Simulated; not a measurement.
This ZrVSe₂ structure is the end of a relaxation. The cell was found from a structure generator's guess, not taken from experiment.

Method: DFT PBE, scalar-relativistic, plane waves, PAW. Cutoff 420 eV, Γ-centred mesh, Gaussian smearing, collinear spin.

```cif
data_structure
_symmetry_space_group_name_H-M 'P 1'
_symmetry_Int_Tables_number 1
_cell_length_a 3.8356
_cell_length_b 3.8356
_cell_length_c 5.4039
_cell_angle_alpha 90.000
_cell_angle_beta 90.000
_cell_angle_gamma 90.000
_cell_volume 79.50
loop_
_atom_site_label
_atom_site_type_symbol
_atom_site_fract_x
_atom_site_fract_y
_atom_site_fract_z
_atom_site_occupancy
Zr1 Zr 0.00000 0.00000 0.50000 1
V1 V 0.50000 0.50000 0.00000 1
Se1 Se 0.50000 0.50000 0.50000 1
Se2 Se 0.00000 0.00000 0.00000 1
```

The zero of energy is the elements' standard structures at the same level; no fitted shifts are applied.

(1) Find its symmetry and describe it.

(2) How far does it lie from the elements in energy?

(3) Is it a metal?

(4) Which magnetic moments does it keep?

## Answers

(1) P4/mmm (No. 123), with Zr and V ordered on rock salt sites. Conventional cell: a = 3.836 Å, c = 5.404 Å. Zr is surrounded by 6 Se at 2.70–2.71 Å; V has 6 Se at 2.70–2.71 Å; around Se on its first site lie 2 V at 2.70 Å and 4 Zr at 2.71 Å; around Se on its second site lie 2 Zr at 2.70 Å and 4 V at 2.71 Å.

(2) −0.68 eV/atom.

(3) Yes, bands cross the Fermi level on the 12×12×10 mesh.

(4) 0.67 μB per atom net, the space between the atoms included; by site: Zr -0.2; V 2.5 μB.

The last run used collinear spin, a 12×12×10 mesh (in the run's order of axes) for its 4-atom cell and Gaussian smearing of 0.10 eV. No Hubbard U is applied to the 3d shell of V. The reference form of Se is held partly by dispersion forces, which this level lacks. Another magnetic order may lie lower. Symmetry constrained the relaxation, so the result can be a saddle point. Another cell of ZrVSe2 relaxed alike, in Imm2, lies 173 meV/atom lower, so this cell isn't the stable form at this level.

Wall times with 4 atoms in the input, where recorded: PBE single point, 4.6 s; PBE cell relaxation (3 runs), 37 s to 11 min each. They ran on one thread of AMD EPYC 9R45 (Zen 5). Launch command: `dft run input.yaml --threads 1 --pin off --max-ram 2560MiB --backend cpu --events-out ev --progress --plain --runs-dir out`. The times give a sense of scale, and aren't a controlled comparison. The hosts were shared with other jobs. The program was a development build.
